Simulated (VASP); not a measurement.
# Fe, band structure: which settings are enough?

Fe, Im-3m (no. 229), 1 atom in the cell. AM05; PAW potentials Fe (PBE set). VASP 6.6.1.

Wanted: band energies at the path's corners within 0.1 eV.

What the run is for: bands; Route: KPOINTS_OPT.

Band energies at the path's corners: the two highest filled and two next bands alone, counted from the Fermi level of the mesh, whose own shifts they hold.

POSCAR:
```
Fe
1.0
   -1.4430000000      1.4430000000      1.4430000000
    1.4430000000     -1.4430000000      1.4430000000
    1.4430000000      1.4430000000     -1.4430000000
Fe
1
Direct
    0.0000000000      0.0000000000      0.0000000000
```

The series start from Plane-wave cutoff (eV): 310; Smearing width (eV): 0.1; k-point mesh: 14 × 14 × 14; Electronic threshold (eV): 1e-6; Precision mode (PREC): Accurate; Bands in all (NBANDS): 21; Aspherical gradient terms in the spheres (LASPH): yes; Highest l that the mixer handles (LMAXMIX): 4. Each series keeps the choices made before it, and each single choice may use up half of a tolerance.

## Plane-wave cutoff (eV)

| Plane-wave cutoff (eV) | Band energies at the path's corners, largest deviation (eV) |
|---|---|
| 220 | 0.18 |
| 270 | 0.01 |
| 310 | 0.01 |
| 350 | 0.01 |
| 430 | 0.00 |
| 540 (reference) | 0.00 |

## Smearing width (eV)

| Smearing width (eV) | Band energies at the path's corners, largest deviation (eV) | Time (s) |
|---|---|---|
| 0.4 | 0.02 | 8.3 |
| 0.3 | 0.04 | 9.7 |
| 0.2 | 0.03 | 8.4 |
| 0.15 | 0.01 | 8.6 |
| 0.1 | 0.01 | 9.2 |
| 0.05 (reference) | 0.00 | 10 |

These runs use the 14 × 14 × 14 mesh, and narrower widths need denser meshes.

## k-point mesh

| k-point mesh | Band energies at the path's corners, largest deviation (eV) |
|---|---|
| 6 × 6 × 6 | 0.06 |
| 7 × 7 × 7 | 0.03 |
| 9 × 9 × 9 | 0.04 |
| 11 × 11 × 11 | 0.03 |
| 14 × 14 × 14 | 0.02 |
| 18 × 18 × 18 | 0.01 |
| 21 × 21 × 21 (reference) | 0.00 |

## Electronic threshold (eV)

| Electronic threshold (eV) | Band energies at the path's corners, largest deviation (eV) | Time (s) |
|---|---|---|
| 0.001 | 0.01 | 4.3 |
| 0.0001 | 0.00 | 4.8 |
| 1e-5 | 0.00 | 5.2 |
| 1e-6 | 0.00 | 4.9 |
| 1e-7 (reference) | 0.00 | 6.0 |

## Precision mode (PREC)

| Precision mode (PREC) | Band energies at the path's corners, largest deviation (eV) | Time (s) |
|---|---|---|
| SingleN | 0.02 | 3.4 |
| Normal | 0.00 | 4.2 |
| Accurate (reference) | 0.00 | 4.3 |

## Bands in all (NBANDS)

| Bands in all (NBANDS) | Band energies at the path's corners, largest deviation (eV) | Time (s) |
|---|---|---|
| 12 | 0.00 | 3.3 |
| 13 | 0.00 | 2.5 |
| 14 | 0.00 | 3.0 |
| 16 | 0.00 | 3.1 |
| 21 | 0.00 | 3.4 |
| 31 (reference) | 0.00 | 4.4 |

## Aspherical gradient terms in the spheres (LASPH)

| Aspherical gradient terms in the spheres (LASPH) | Band energies at the path's corners, largest deviation (eV) | Time (s) |
|---|---|---|
| no | 0.00 | 1.6 |
| yes (reference) | 0.00 | 3.3 |

## Highest l that the mixer handles (LMAXMIX)

| Highest l that the mixer handles (LMAXMIX) | Band energies at the path's corners, largest deviation (eV) | Time (s) |
|---|---|---|
| 2 | 0.00 | 1.9 |
| 4 | 0.00 | 1.6 |
| 6 (reference) | 0.00 | 1.4 |

## Question

The rows run from the loosest to the tightest. For each series: choose the loosest value from which every tighter one stays within half of the tolerance.

## Answer

- Plane-wave cutoff (eV): 270
- Smearing width (eV): 0.4
- k-point mesh: 7 × 7 × 7
- Electronic threshold (eV): 0.001
- Precision mode (PREC): SingleN
- Bands in all (NBANDS): 12
- Aspherical gradient terms in the spheres (LASPH): no
- Highest l that the mixer handles (LMAXMIX): 2

- Bands in all (NBANDS): the chosen value ran slower here than the next tighter one.

## All choices together

| Input | Band energies at the path's corners, largest deviation (eV) |
|---|---|
| the program's defaults (naive) | 0.05 |
| chosen settings | 0.04 |
| reference settings throughout | 0.00 |

The tolerance is met.

## The input

INCAR:
```
SYSTEM = Fe
GGA = AM
ISPIN = 2
MAGMOM = 3
LORBIT = 11
ISMEAR = 2
SIGMA = 0.4
LWAVE = .FALSE.
LCHARG = .FALSE.
NBANDS = 12
PREC = SingleN
LASPH = .FALSE.
LREAL = .FALSE.
ALGO = Normal
EDIFF = 0.001
NELM = 200
GGA_COMPAT = .FALSE.
ENCUT = 270
LMAXMIX = 2
```

KPOINTS:
```
Automatic mesh
0
Gamma
  7 7 7
  0 0 0
```

KPOINTS_OPT:
```
path GHNGPH,PN
12
line-mode
reciprocal
 0.0000000000  0.0000000000  0.0000000000  G
 0.5000000000 -0.5000000000  0.5000000000  H

 0.5000000000 -0.5000000000  0.5000000000  H
 0.0000000000  0.0000000000  0.5000000000  N

 0.0000000000  0.0000000000  0.5000000000  N
 0.0000000000  0.0000000000  0.0000000000  G

 0.0000000000  0.0000000000  0.0000000000  G
 0.2500000000  0.2500000000  0.2500000000  P

 0.2500000000  0.2500000000  0.2500000000  P
 0.5000000000 -0.5000000000  0.5000000000  H

 0.2500000000  0.2500000000  0.2500000000  P
 0.0000000000  0.0000000000  0.5000000000  N
```

Commands:
```
cat potpaw_PBE.64/Fe/POTCAR > POTCAR
mpirun -np 1 vasp_std > vasp.out
```

The naive input happens to agree within the tolerance here, in 1.8 s.

The chosen input took VASP 6.6.1 1.9 s on 1 core (Intel Xeon 6975P-C (Granite Rapids)), a shared host.

## An input that fails: too few bands

VASP's message: The number of bands is not sufficient to hold all electrons. I am sorry, but this calculation does not make sense. If you want to calculate only selected states, you need to set either EFERMI or EREF. EREF specifies around which energy states are supposed to be calculated. I found NBANDS = 3, NELECT = ….

Changes against the starting input:
```
- NBANDS = 21
- NELM = 200
+ NBANDS = 3
+ NELM = 83
```
